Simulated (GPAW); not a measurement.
GaF:

```xyz
2
Lattice="2.8877 0.0000 0.0000 0.0000 2.8877 0.0000 0.0000 0.0000 3.9161" Properties=species:S:1:pos:R:3 pbc="T T T"
Ga    0.0000    0.0000    0.0000
F     1.4438    1.4438    1.9581
```

The cell was built by a generator and needn't be a form met in nature.

Base run:

```yaml
Program: GPAW 26.7.0
Functional: revPBE
Potentials_or_basis: the program's PAW data sets (release 1.2.1) made for this functional
Cutoff: 800 eV
Basis: pw
k_mesh: 9 × 9 × 7
Occupations: fermi-dirac, width 0.05 eV
Spin: no spin polarisation
```

Its results: pressure -3.3 GPa.

Q: After a change of settings the same cell gave: pressure -2.6 GPa. Which change was it?
A. functional from revPBE to AM05; potentials or basis from the program's PAW data sets (release 1.2.1) made for this functional to PAW data sets generated in the run's folder for this functional
B. functional from revPBE to LDA
C. functional from revPBE to RPBE
D. functional from revPBE to r2SCAN; potentials or basis from the program's PAW data sets (release 1.2.1) made for this functional to GPAW PAW data sets (gpaw-data 1.2.1)

A: C.

Run times: 9 timed runs behind this (inputs of 2 atoms) needed 31 s to 1.8 min of wall time each (median 38 s), on one thread of Arm Neoverse V1. For example: PBE band structure, 38 s; r2SCAN band structure, 1.8 min. The times give a sense of scale, and aren't a controlled comparison. The hosts were shared, so the times are rough.
